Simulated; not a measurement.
Runs of the program on TaN. Symmetry: F-43m, No. 216, cubic system. Conventional cell: a = 4.982 Å, b = 4.982 Å, c = 4.982 Å, α = 90.00°, β = 90.00°, γ = 90.00°. Ta (site symmetry -43m) has 4 N at 2.16 Å as nearest neighbours. N (site symmetry -43m) is surrounded by 4 Ta at 2.16 Å. The cell comes from a database or a generator and needn't be the stable form of this composition.

```tsv
level	spin	U	cutoff (eV)	hubbard projectors	double counting	gap on the mesh (eV)	pressure (GPa)
r2SCAN+U	off	Ta d U = 5 eV	500	ortho-atomic (the default)	fll (the default)	none	-23.6
r2SCAN+U	non-collinear, random start, SOC	Ta d U = 5 eV	500	ortho-atomic (the default)	fll (the default)	none	(a)
PBEsol	collinear, ferromagnetic start	-	420	-	-	none	-30.8
r2SCAN+U	off	Ta d U = 3 eV	500	ortho-atomic (the default)	fll (the default)	none	-27.3
```

Alike in all rows: task single point; potentials or basis built-in PAW; cell as given; k mesh 7 × 7 × 7; smearing gaussian 0.05 eV.

Q: Estimate the missing entries.

A: (a) -14.8.

Caveats: the PAW data sets come from PBE, with cores solved anew for the run's functional, which leaves a small shift of forces and pressure; U without spin polarisation on a metal has little footing (some runs); moments are unreliable in this version under spin-orbit coupling with a hybrid or U, so they aren't listed (some runs); the magnetic or orbital state may not be the lowest (some runs); the pressure on the cell as given is tens of GPa (some runs); the starting moments weren't kept (some runs).

A k mesh can miss the band edges, and rows without SOC leave out spin-orbit coupling on Ta.

A gap of «none» marks a metal or a gap under the smearing width.

Wall-clock times with 2 atoms in the input: PBEsol single point, 1.4 s; r2SCAN+U single point (2 runs), 2.2 to 2.4 s each; r2SCAN+U single point with spin-orbit coupling, 11 min. They ran on 2 threads of Arm Neoverse V1. Launch command: `dft run input.yaml --threads 2 --pin off --max-ram 5632MiB --backend cpu --events-out ev --progress --plain --runs-dir out`. This isn't a like-for-like benchmark. The hosts were shared, so the times are rough. The program was a development build.
